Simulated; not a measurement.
# Electron scattering at the Σ5 (210) boundary in bcc W with Ru (substitutional)

How much does the Σ5 (210) boundary in bcc W with Ru (substitutional) reflect electrons?

Main program and level: unnamed code; plane-wave DFT, PBE, PAW files; relaxation of a bicrystal slab with its lowest layers held; PAW set soft_1, in the first sound run; inputs show where later runs differ.

## (1) Set-up

The cell holds 27 atoms: 26 W and 1 Ru. Cell: a = 7.077 Å, b = 3.165 Å, c = 30.107 Å, α = 90.0°, β = 90.0°, γ = 90.0°. It derives from W. built on the (2 1 0) plane; 2 overlapping atoms removed and the grains opened by 0 Å. Vacuum lies along c.

## (2) Relaxing the bicrystal

The boundary is built by mirroring the lower grain in the boundary plane and removing any atoms that overlap; then the Ru is put in at the boundary. A thin bicrystal slab is relaxed first, with the lowest layers held and the upper grain free to shift and open.

The input, input.yaml:

```yaml
crystal:
  lattice:
    - [7.0767079352, 0.0, 0.0]
    - [0.0, 3.1648, 0.0]
    - [0.0, 0.0, 30.1071114245]
  atoms:
    - { symbol: W, position: [0.3999999999, 0.0, 0.1660737202] }
    - { symbol: W, position: [0.6999999999, 0.5, 0.1895788245] }
    - { symbol: W, position: [0.9999999999, 0.0, 0.2130839288] }
    - { symbol: W, position: [0.2999999999, 0.5, 0.2365890331] }
    - { symbol: W, position: [0.6, 0.0, 0.2600941373] }
    - { symbol: W, position: [0.9, 0.5, 0.2835992416] }
    - { symbol: W, position: [0.2, 0.0, 0.3071043459] }
    - { symbol: W, position: [0.5, 0.5, 0.3306094502] }
    - { symbol: W, position: [0.8, 0.0, 0.3541145545] }
    - { symbol: W, position: [0.1, 0.5, 0.3776196587] }
    - { symbol: W, position: [0.4, 0.0, 0.401124763] }
    - { symbol: W, position: [0.7, 0.5, 0.4246298673] }
    - { symbol: Ru, position: [0.0, 0.0, 0.4481349716] }
    - { symbol: W, position: [0.4, 0.0, 0.4951451801] }
    - { symbol: W, position: [0.1, 0.5, 0.5186502844] }
    - { symbol: W, position: [0.8, 0.0, 0.5421553887] }
    - { symbol: W, position: [0.5, 0.5, 0.5656604929] }
    - { symbol: W, position: [0.2, 0.0, 0.5891655972] }
    - { symbol: W, position: [0.9, 0.5, 0.6126707015] }
    - { symbol: W, position: [0.6, 0.0, 0.6361758058] }
    - { symbol: W, position: [0.2999999999, 0.5, 0.6596809101] }
    - { symbol: W, position: [0.9999999999, 0.0, 0.6831860143] }
    - { symbol: W, position: [0.6999999999, 0.5, 0.7066911186] }
    - { symbol: W, position: [0.3999999999, 0.0, 0.7301962229] }
    - { symbol: W, position: [0.0999999999, 0.5, 0.7537013272] }
    - { symbol: W, position: [0.7999999999, 0.0, 0.7772064314] }
    - { symbol: W, position: [0.4999999999, 0.5, 0.8007115357] }
kpoints:
  mp_grid: { grid: [4, 7, 1] }
hamiltonian:
  xc: pbe
  pseudopotentials: { kind: paw, paw: { folder: soft_1 } }
scf:
  occupations: { method: fermi_dirac, width: 0.1 }
relax:
  f_tol: 0.03
  max_steps: 80
  constraints: [{ sites: [0, 1, 2, 3, 4] }]
```

Run with:

```
$ dft run input.yaml --threads 4 --pin off --max-ram 15360MiB --backend cpu --events-out ev --progress --plain --runs-dir out
```

Numbers of over 12 decimals in the logs are rounded to 6 here.

The log of the run:

```text
Engine: dft, aarch64-unknown-linux-gnu
Pseudopotentials: kind: paw
Pseudopotential: W, paw, valence charge 14, recommended cutoff 420 eV (normal), soft_1/W.paw
Pseudopotential: Ru, paw, valence charge 16, recommended cutoff 420 eV (normal), soft_1/Ru.paw
Functional definition: PBE
  parameter kappa = 0.804
  parameter beta = 0.066725
  exchange = pbe_x(kappa = kappa, mu = beta*pi^2/3)
  correlation = pbe_c(beta = beta)
Crystal: 27 atoms, lattice volume = 674.290 Å³
Basis set: ecut = 420 eV, 13145 PW (Γ), exchange–correlation on 96×48×432 points (8 copies of the dense FFT grid, shifted against one another)
Bands: 228, of which v1, the nominal top of the filled ones, is band 190 counted from 1 (189 counted from 0)
Symmetry: 2 space group operations
Space group: Pm (ITA 6), of the structure as read, at distance tolerance 8.8e-5 Å
k-points: 12 of 28 (time reversal used)
Non-local potential: W, projectors of the file, l = 0: 3, l = 1: 2, l = 2: 2, l = 3: 1
Non-local potential: Ru, projectors of the file, l = 0: 3, l = 1: 2, l = 2: 2, l = 3: 1
PAW form: soft (Blöchl's): semilocal exchange-correlation on the pseudo side does not see the compensation charge
PAW one-centre angular grid: W, 590 points (default); XC on 64 Gauss nodes
PAW one-centre angular grid: Ru, 590 points (default); XC on 64 Gauss nodes
Initial density: superposition of atomic densities (neutral atoms: chi_scale 0, normalization atom)
Initial wavefunctions: pseudopotential atomic-orbital guess
Functional: x = pbe(κ = 0.804, μ = 0.219515), c = pbe(β = 0.066725)
SCF iter   1: F=—  HF=-275910.570193 eV  |F-HF|=—  |Δ(HF+E_count)|=         —  Δρ=6.59e-2  dr2=1.70e2  ethr=3.10e-3  ⟨swp⟩=8.1  Hψ=11849  notcnv=0
preconditioner: auto → LDOS  [metal: Δε(μ)=0.011 eV  Ē_g=4.956 eV  σ=0.100 eV  W_gap=0.03  n_scr=176 (ndim 8)  ℏωp=18.3 eV  f_vac=0.283  D(μ)=22.34/eV (n_scr^D=168)  β→1.0]
SCF iter   2: F=—  HF=-275902.679561 eV  |F-HF|=—  |Δ(HF+E_count)|=    7.89e0  Δρ=4.21e-2  dr2=9.56e1  ethr=3.10e-3  ⟨swp⟩=4.1  Hψ=7142  notcnv=0
SCF iter   3: F=—  HF=-275898.326650 eV  |F-HF|=—  |Δ(HF+E_count)|=    4.35e0  Δρ=9.39e-3  dr2=2.04e0  ethr=3.10e-3  ⟨swp⟩=3.4  Hψ=6092  notcnv=0  defer=3
SCF iter   4: F=—  HF=-275898.048815 eV  |F-HF|=—  |Δ(HF+E_count)|=   2.78e-1  Δρ=2.95e-3  dr2=1.55e-1  ethr=5.38e-4  ⟨swp⟩=3.2  Hψ=4922  notcnv=0  defer=3
SCF iter   5: F=—  HF=-275898.036200 eV  |F-HF|=—  |Δ(HF+E_count)|=   1.26e-2  Δρ=1.19e-3  dr2=6.42e-2  ethr=4.08e-5  ⟨swp⟩=2.8  Hψ=4777  notcnv=0  defer=3
SCF iter   6: F=—  HF=-275898.034205 eV  |F-HF|=—  |Δ(HF+E_count)|=   1.99e-3  Δρ=3.81e-4  dr2=6.53e-3  ethr=1.69e-5  ⟨swp⟩=1.8  Hψ=3239  notcnv=0  defer=3
SCF iter   7: F=—  HF=-275898.035540 eV  |F-HF|=—  |Δ(HF+E_count)|=   1.33e-3  Δρ=1.22e-4  dr2=2.09e-4  ethr=1.72e-6  ⟨swp⟩=2.0  Hψ=3598  notcnv=0  defer=3
SCF iter   8: F=—  HF=-275898.035568 eV  |F-HF|=—  |Δ(HF+E_count)|=   2.89e-5  Δρ=4.83e-5  dr2=7.82e-5  ethr=5.51e-8  ⟨swp⟩=3.0  Hψ=5027  notcnv=0  defer=3
SCF iter   9: F=-275898.035565 eV  HF=-275898.035572 eV  |F-HF|=7.30e-6  |Δ(HF+E_count)|=   3.81e-6  Δρ=1.70e-5  dr2=1.03e-5  ethr=5.92e-9  ⟨swp⟩=3.2  Hψ=9650  notcnv=0
SCF 1 converged in 9 iterations: F = -275898.035565 eV  dr2 = 1.03e-5
  greatest PAW one-centre occupation: 1.000 electrons in one spin orbital (limit 2), on the Ru atom at site 12 (counted from 0), in its partial waves of l = 0
relax step   1: F+E_penalty+E_count = -275898.03556490 eV  Δ(F+E_penalty+E_count) = +0.000e0 eV  max|allowed force component| = 1.753e0 eV/Å  Δτ_max = 0.0000 Å  (9 SCF iters, dr2 threshold 2.25e-5 eV, accepted)
Initial density: handed on by an earlier stage of this run
Initial wavefunctions: those handed on with the density
iter 1 solved again at ethr=9.56e-4 eV; its pass at ethr=3.10e-3 eV (dr2=3.63e0 eV) is discarded
SCF iter   1: F=—  HF=-275898.995854 eV  |F-HF|=—  |Δ(HF+E_count)|=         —  Δρ=1.15e-2  dr2=3.81e0  ethr=9.56e-4  ⟨swp⟩=1.7  Hψ=9208  notcnv=0  defer=1
preconditioner: auto → LDOS  [metal: Δε(μ)=0.001 eV  Ē_g=4.581 eV  σ=0.100 eV  W_gap=0.00  n_scr=176 (ndim 8)  ℏωp=18.3 eV  f_vac=0.290  D(μ)=19.72/eV (n_scr^D=144)  β→1.0]
SCF iter   2: F=—  HF=-275898.842495 eV  |F-HF|=—  |Δ(HF+E_count)|=   1.53e-1  Δρ=5.16e-3  dr2=7.24e-1  ethr=9.56e-4  ⟨swp⟩=4.2  Hψ=4621  notcnv=0  defer=2
SCF iter   3: F=—  HF=-275898.758518 eV  |F-HF|=—  |Δ(HF+E_count)|=   8.40e-2  Δρ=2.01e-3  dr2=1.03e-1  ethr=1.90e-4  ⟨swp⟩=2.9  Hψ=5414  notcnv=0  defer=1
SCF iter   4: F=—  HF=-275898.741461 eV  |F-HF|=—  |Δ(HF+E_count)|=   1.71e-2  Δρ=3.73e-4  dr2=2.92e-3  ethr=2.70e-5  ⟨swp⟩=3.0  Hψ=4690  notcnv=0  defer=1
SCF iter   5: F=—  HF=-275898.742406 eV  |F-HF|=—  |Δ(HF+E_count)|=   9.45e-4  Δρ=1.21e-4  dr2=2.55e-4  ethr=7.69e-7  ⟨swp⟩=2.7  Hψ=4699  notcnv=0  defer=1
SCF iter   6: F=-275898.742441 eV  HF=-275898.742454 eV  |F-HF|=1.30e-5  |Δ(HF+E_count)|=   4.73e-5  Δρ=5.00e-5  dr2=4.03e-5  ethr=2.63e-8  ⟨swp⟩=3.0  Hψ=9936  notcnv=0
SCF 2 converged in 6 iterations: F = -275898.742441 eV  dr2 = 4.03e-5
relax step   2: F+E_penalty+E_count = -275898.74244082 eV  Δ(F+E_penalty+E_count) = -7.069e-1 eV  max|allowed force component| = 1.096e0 eV/Å  Δτ_max = 0.1979 Å  (6 SCF iters, dr2 threshold 1.00e-4 eV, accepted)
SCF iter   1: F=—  HF=-275899.518758 eV  |F-HF|=—  |Δ(HF+E_count)|=         —  Δρ=1.66e-2  dr2=2.15e1  ethr=3.10e-3  ⟨swp⟩=5.3  Hψ=6946  notcnv=0  defer=1
preconditioner: auto → LDOS  [metal: Δε(μ)=0.002 eV  Ē_g=4.612 eV  σ=0.100 eV  W_gap=0.01  n_scr=176 (ndim 8)  ℏωp=18.3 eV  f_vac=0.295  D(μ)=19.09/eV (n_scr^D=134)  β→1.0]
SCF iter   2: F=—  HF=-275899.197961 eV  |F-HF|=—  |Δ(HF+E_count)|=   3.21e-1  Δρ=4.42e-3  dr2=3.59e-1  ethr=3.10e-3  ⟨swp⟩=1.9  Hψ=3337  notcnv=0  defer=1
SCF iter   3: F=—  HF=-275899.170119 eV  |F-HF|=—  |Δ(HF+E_count)|=   2.78e-2  Δρ=2.97e-3  dr2=1.61e-1  ethr=9.45e-5  ⟨swp⟩=3.2  Hψ=5899  notcnv=0  defer=1
SCF iter   4: F=—  HF=-275899.141563 eV  |F-HF|=—  |Δ(HF+E_count)|=   2.86e-2  Δρ=4.72e-4  dr2=4.19e-3  ethr=4.24e-5  ⟨swp⟩=2.1  Hψ=4699  notcnv=0  defer=1
SCF iter   5: F=—  HF=-275899.141950 eV  |F-HF|=—  |Δ(HF+E_count)|=   3.87e-4  Δρ=1.43e-4  dr2=2.43e-4  ethr=1.10e-6  ⟨swp⟩=3.0  Hψ=4909  notcnv=0  defer=1
SCF iter   6: F=-275899.141981 eV  HF=-275899.141995 eV  |F-HF|=1.40e-5  |Δ(HF+E_count)|=   4.57e-5  Δρ=4.84e-5  dr2=4.16e-5  ethr=1.98e-8  ⟨swp⟩=3.1  Hψ=9890  notcnv=0
SCF 3 converged in 6 iterations: F = -275899.141981 eV  dr2 = 4.16e-5
relax step   3: F+E_penalty+E_count = -275899.14198122 eV  Δ(F+E_penalty+E_count) = -3.995e-1 eV  max|allowed force component| = 5.289e-1 eV/Å  Δτ_max = 0.1930 Å  (6 SCF iters, dr2 threshold 7.51e-5 eV, accepted)
[...]
relax step   4: F+E_penalty+E_count = -275899.34008676 eV  Δ(F+E_penalty+E_count) = -1.981e-1 eV  max|allowed force component| = 2.607e-1 eV/Å  Δτ_max = 0.1924 Å  (7 SCF iters, dr2 threshold 6.51e-5 eV, accepted)
[...]
relax step   5: F+E_penalty+E_count = -275899.38142705 eV  Δ(F+E_penalty+E_count) = -4.134e-2 eV  max|allowed force component| = 1.224e-1 eV/Å  Δτ_max = 0.1194 Å  (7 SCF iters, dr2 threshold 1.58e-5 eV, accepted)
[...]
relax step   6: F+E_penalty+E_count = -275899.38485072 eV  Δ(F+E_penalty+E_count) = -3.424e-3 eV  max|allowed force component| = 1.544e-1 eV/Å  Δτ_max = 0.0733 Å  (7 SCF iters, dr2 threshold 3.31e-6 eV, accepted)
[...]
relax step   7: F+E_penalty+E_count = -275899.38949517 eV  Δ(F+E_penalty+E_count) = -4.644e-3 eV  max|allowed force component| = 1.003e-1 eV/Å  Δτ_max = 0.0300 Å  (5 SCF iters, dr2 threshold 5.26e-6 eV, accepted)
[...]
relax step   8: F+E_penalty+E_count = -275899.39034758 eV  Δ(F+E_penalty+E_count) = -8.524e-4 eV  max|allowed force component| = 1.245e-2 eV/Å  Δτ_max = 0.0064 Å  (4 SCF iters, dr2 threshold 4.24e-6 eV, accepted)
iter 1 solved again at ethr=2.94e-10 eV; its pass at ethr=3.10e-3 eV (dr2=1.12e-6 eV) is discarded
SCF iter   1: F=—  HF=-275899.390351 eV  |F-HF|=—  |Δ(HF+E_count)|=         —  Δρ=1.05e-5  dr2=1.12e-6  ethr=2.94e-10  ⟨swp⟩=2.0  Hψ=6590  notcnv=0  defer=2
preconditioner: auto → LDOS  [metal: Δε(μ)=0.007 eV  Ē_g=4.662 eV  σ=0.100 eV  W_gap=0.02  n_scr=176 (ndim 8)  ℏωp=18.3 eV  f_vac=0.302  D(μ)=18.25/eV (n_scr^D=114)  β→1.0]
SCF iter   2: F=—  HF=-275899.390348 eV  |F-HF|=—  |Δ(HF+E_count)|=   2.18e-6  Δρ=8.37e-6  dr2=9.75e-7  ethr=2.94e-10  ⟨swp⟩=2.1  Hψ=5031  notcnv=0  defer=2
SCF iter   3: F=-275899.390348 eV  HF=-275899.390348 eV  |F-HF|=8.03e-9  |Δ(HF+E_count)|=   1.87e-7  Δρ=1.60e-6  dr2=2.77e-8  ethr=2.63e-11  ⟨swp⟩=3.9  Hψ=11527  notcnv=0
SCF 9 converged in 3 iterations: F = -275899.390348 eV  dr2 = 2.77e-8
relax step   9: F+E_penalty+E_count = -275899.39034828 eV  Δ(F+E_penalty+E_count) = -7.076e-7 eV  max|allowed force component| = 1.269e-2 eV/Å  Δτ_max = 0.0000 Å  (3 SCF iters, accepted)
SCF converged after 3 iterations
Free energy (F): -275899.390348 eV
Harris-Foulkes:  -275899.390348 eV  (|F-HF|=8.03e-9)
Internal energy: -275898.780494 eV  (E = F + TS)
E sigma→0 (E₀):  -275899.085421 eV
Entropy (-TS):   -0.609854 eV (-22.587 meV/atom)
Fermi energy:    12.596466 eV
--- Per-component energies (eV) ---
  E_band       = -5912.512030
  E_kinetic    = 11391.682925
  E_local      = -379474.873062  (includes V_loc(G=0)·N_el)
  E_nonlocal   = -241.760559
  E_hartree    = 186561.945512
  E_xc         = -7109.198398
  E_vxc        = -6201.834993  (∫ρ·V_xc dr)
  E_paw        = -226524.499827  (= ΣΔE_a)
  E_vpaw       = -4509.616799  (= ΣTr[D̂ρ^β])
  E_aug_tail   = 0.004540  (compensation charges beyond the density's cutoff)
  E_ewald      = 139497.918375
  E_smearing   = -0.609854  (= −TS)
  E_closure    = 0.000000  (closes the sum)
  Σ components = -275899.390348   (vs F -275899.390348, Δ=0.00e0)
--- Forces (eV/Å), atoms counted from 1 ---
  atom   1  W      0.75897299    -0.00000000     1.76005233
  atom   2  W     -0.89031947     0.00000000     0.19919718
  atom   3  W     -0.20512913     0.00000000    -0.40501186
  atom   4  W      0.11453029    -0.00000000    -1.19221383
  atom   5  W      0.21502735    -0.00000000    -0.36239881
  atom   6  W      0.00059873     0.00000000     0.00514150
  atom   7  W      0.00763341    -0.00000000     0.00531565
  atom   8  W      0.00172091    -0.00000000    -0.00441806
  atom   9  W     -0.00734104    -0.00000000    -0.00282902
  atom  10  W     -0.00504354    -0.00000000     0.00485265
  atom  11  W      0.00252766     0.00000000    -0.00711020
  atom  12  W      0.00217867    -0.00000000    -0.00544134
  atom  13  Ru    -0.00205270     0.00000000    -0.00050764
  atom  14  W     -0.00337172     0.00000000    -0.01044216
  atom  15  W      0.00421287    -0.00000000     0.00883305
  atom  16  W      0.01269339    -0.00000000     0.00184355
  atom  17  W     -0.00499268    -0.00000000     0.00578833
  atom  18  W     -0.00567706     0.00000000     0.00381530
  atom  19  W     -0.00705854     0.00000000     0.00890195
  atom  20  W      0.00322471    -0.00000000     0.00228222
  atom  21  W      0.00273086     0.00000000    -0.00104128
  atom  22  W      0.00871958     0.00000000    -0.00551071
  atom  23  W     -0.00189910    -0.00000000    -0.00289795
  atom  24  W     -0.00526911     0.00000000    -0.00149610
  atom  25  W      0.00275238    -0.00000000    -0.00173120
  atom  26  W      0.00245546     0.00000000    -0.00163419
  atom  27  W     -0.00185515    -0.00000000    -0.00131983
  max |Σ_I F_I| component: 3.00e-5 eV/Å
--- Relaxed structure (9 steps of the walk, 9 accepted, 0 SCFs on fresh bases) ---
  F+E_penalty+E_count = -275899.39034828 eV   max|allowed force component| = 1.269e-2 eV/Å
  atoms:
    - { symbol: W, position: [0.3999999999, 0.0, 0.166074] }
    - { symbol: W, position: [0.6999999999, 0.500000, 0.189579] }
    - { symbol: W, position: [1.000000, 0.0, 0.213084] }
    - { symbol: W, position: [0.2999999999, 0.500000, 0.236589] }
    - { symbol: W, position: [0.6, 0.0, 0.2600941373] }
    - { symbol: W, position: [0.899717, 0.500000, 0.283525] }
    - { symbol: W, position: [0.198520, 3.673077184942494e-19, 0.306594] }
    - { symbol: W, position: [0.502558, 0.500000, 0.331502] }
    - { symbol: W, position: [0.795711, 1.0646642549353339e-18, 0.357175] }
    - { symbol: W, position: [0.096424, 0.500000, 0.376142] }
    - { symbol: W, position: [0.400399, 0, 0.398839] }
    - { symbol: W, position: [0.693124, 0.500000, 0.441197] }
    - { symbol: Ru, position: [0.017219, -4.274769032365733e-18, 0.441322] }
    - { symbol: W, position: [0.401633, -4.054416630698164e-19, 0.483966] }
    - { symbol: W, position: [0.098938, 0.500000, 0.506414] }
    - { symbol: W, position: [0.797682, 5.754901693425886e-19, 0.525164] }
    - { symbol: W, position: [0.503501, 0.500000, 0.551197] }
    - { symbol: W, position: [0.197525, 6.1430864879368705e-19, 0.576655] }
    - { symbol: W, position: [0.899823, 0.500000, 0.598528] }
    - { symbol: W, position: [0.601500, -3.72421983129563e-19, 0.622242] }
    - { symbol: W, position: [0.302405, 0.500000, 0.646383] }
    - { symbol: W, position: [1.001238, -3.074290529818666e-19, 0.670923] }
    - { symbol: W, position: [0.701794, 0.500000, 0.693080] }
    - { symbol: W, position: [0.398878, 2.7863707187182925e-19, 0.718246] }
    - { symbol: W, position: [0.095098, 0.500000, 0.741321] }
    - { symbol: W, position: [0.794599, 1.3408621452831767e-18, 0.763423] }
    - { symbol: W, position: [0.509794, 0.500000, 0.782527] }
```

The job ended after 15 min (4 threads of Arm Neoverse N1, shared host; peak memory 3.6 GiB; 56 min of CPU time).

Relaxation path:

```csv
step,energy less that of the first step (eV),largest force component (eV/Å)
1,0.0000,1.7533
2,-0.7069,1.0960
3,-1.1064,0.5289
4,-1.3045,0.2607
5,-1.3459,0.1224
6,-1.3493,0.1544
7,-1.3539,0.1003
8,-1.3548,0.0125
9,-1.3548,0.0127
```

Forces are held to the 2 operations that the run works with; a distortion that breaks them can't arise in this run.

The atoms that moved most (Å):

```csv
atom,dx,dy,dz,length
W27,0.069,0.000,-0.547,0.552
W16,-0.016,0.000,-0.512,0.512
W12,-0.049,0.000,0.499,0.501
W17,0.025,0.000,-0.435,0.436
W19,-0.001,0.000,-0.426,0.426
W20,0.011,0.000,-0.420,0.420
W26,-0.038,0.000,-0.415,0.417
W23,0.013,0.000,-0.410,0.410
```

This step gave:

```
free energy             : -275899.3903 eV
energy at zero smearing : -275899.0854 eV
Fermi energy            : 12.60 eV
```

The largest force component on a free atom ends at 0.013 eV/Å, under the tolerance of 0.03, after 9 steps.

[end of part 1 of 2]

[Logs are printed without paths, hosts, clocks, repeated set-up lines and the standing remarks that a program may print on its own settings, such as how far it seeks lower states.]

[Hosts, paths, dates, database ids (printed as entryN), source tags and the programs' standing remarks are cut or masked in the printed files.]
